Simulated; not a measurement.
# Fe, dhcp: geometry optimisation

Method: DFT, PBE, plane waves (420 eV) with PAW, scalar-relativistic.

k-point mesh 14×14×4, Fermi-Dirac smearing 0.05 eV, starting moments 2.50 ×4 μB. Cell and atoms relax.

Starting structure:

```yaml
crystal:
  lattice:
    - [2.5537576109, 0.0, 0.0]
    - [-1.2768788055, 2.2116189662, 0.0]
    - [0.0, 0.0, 8.3405723573]
  atoms:
    - { symbol: Fe, position: [0.0, 0.0, 0.0], spin: 2.5 }
    - { symbol: Fe, position: [0.0, 0.0, 0.5], spin: 2.5 }
    - { symbol: Fe, position: [0.3333333333, 0.6666666667, 0.25], spin: 2.5 }
    - { symbol: Fe, position: [0.6666666667, 0.3333333333, 0.75], spin: 2.5 }
hamiltonian:
  xc: pbe
  pseudopotentials:
    kind: paw
    paw:
      Fe: "pseudopotentials/Fe.paw"
basis:
  ecutwfc: 420
  fft_grid_basis: typed
kpoints:
  mp_grid: { grid: [14, 14, 4], shift: [0, 0, 0] }
magnetization:
  spin_polarized: true
scf:
  occupations: { method: fermi_dirac, width: 0.05 }
relax:
  max_steps: 60
  f_tol: 0.01
  cell: {}
```

Q: The pressure at the start is 3.3 GPa. By how much does the volume change?

A: From 11.78 to 11.98 Å³ per atom, 1.7 %. The final cell has a = 2.526 Å, c = 8.671 Å (c/a = 3.432).

Q: How much energy does the relaxation gain?

A: 9.6 meV per atom.

Q: Which magnetic state does it end in?

A: ferromagnetic, net 2.53 μB per atom; moments 2.57 ×2, 2.56 ×2 μB.

Time and hardware: the PBE relaxation behind this (4 atoms in its input) took 3.9 min of wall time on one thread of Intel Xeon Platinum 8259CL (Skylake/Cascade Lake). Launch command: `dft run input.yaml --threads 1 --pin off --max-ram 3584MiB --backend cpu --events-out ev --progress --plain --runs-dir out`. The host was shared with other jobs. The program was a development build.
